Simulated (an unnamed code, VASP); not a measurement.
Au: VASP beside the unnamed code

Contents of INCAR:

```
PREC     = Accurate       # precision mode
ENCUT    = 600            # plane-wave cutoff, eV
EDIFF    = 1E-7           # SCF threshold, eV
ISMEAR   = -1             # smearing method
SIGMA    = 0.05           # smearing width, eV
LREAL    = F              # projectors in reciprocal space
LASPH    = T              # aspherical terms in the spheres
NELM     = 60             # most SCF steps
ALGO     = Normal         # electronic algorithm
ISIF     = 3              # what is computed and relaxed
LWAVE    = F              # write WAVECAR
LCHARG   = F              # write CHGCAR
GGA      = PE             # functional
IBRION   = 2              # ionic algorithm
NSW      = 60             # ionic steps
EDIFFG   = -0.005         # ionic threshold
```

The input KPOINTS:

```
Automatic mesh
0
Gamma
  12 12 12
```

POSCAR

```
Au
1.0
    0.0000000000      2.8206487953      2.8206487953
    2.8206487953      0.0000000000      2.8206487953
    2.8206487953      2.8206487953      0.0000000000
Au
2
Direct
   -0.1250000000     -0.1250000000     -0.1250000000
    0.1250000000      0.1250000000      0.1250000000
```

Input for the unnamed code:

```yaml
crystal:
  lattice:
    - [0.0, 2.8206487953, 2.8206487953]
    - [2.8206487953, 0.0, 2.8206487953]
    - [2.8206487953, 2.8206487953, 0.0]
  atoms:
    - { symbol: Au, position: [-0.125, -0.125, -0.125] }
    - { symbol: Au, position: [0.125, 0.125, 0.125] }
kpoints:
  mp_grid: { grid: [12, 12, 12] }
scf:
  occupations: { method: fermi_dirac, width: 0.05 }
hamiltonian:
  xc: pbe
  pseudopotentials: { kind: paw }
output:
  forces: true
  stress: true
relax:
  f_tol: 0.005
  max_steps: 40
  cell: {}
```

Alike in both runs: task relaxation of cell and atoms; functional PBE; k mesh 12 × 12 × 12; occupations fermi-dirac, width 0.05 eV; no spin polarisation.

|  | VASP | unnamed code |
| --- | --- | --- |
| version | VASP 6.6.1 | unnamed code |
| potentials or method | VASP PAW PBE potentials, release 64 (Au) | PAW with the unnamed code's default frozen-core files, scalar-relativistic |
| plane-wave cutoff (eV) | 600 | 420 |
| valence electrons in the cell | 22 | 38 |

The unnamed code gave:

| Quantity | Value |
| --- | --- |
| relaxed volume (Å³/atom) | 29.26 |
| relaxed cell length with the largest relative difference (Å) | 4.358 |
| energy change over the relaxation (meV/atom) | -478 |

Problem. Estimate VASP's values.

Solution. Relaxed volume (Å³/atom): 29.22; relaxed cell length with the largest relative difference (Å): 4.356; energy change over the relaxation (meV/atom): -471.

The two sets of potentials don't hold the same shells in valence.

Caveats: the volume moved by over 15 % (VASP). Spin-orbit coupling is left out, which matters for the levels of Au.

Time and hardware:

- unnamed code: 17 s of wall time on 1 thread of an AMD EPYC 7R43 (Zen 3), started by `dft run input.yaml --threads 1 --pin off --max-ram 2048MiB --backend cpu --events-out ev --progress --plain --runs-dir out`.

Each run was timed once on a host shared with other jobs, which can slow it. The unnamed code's time covers its whole relaxation, of 8 steps. The unnamed code was a development build. These times show the scale of the cost.
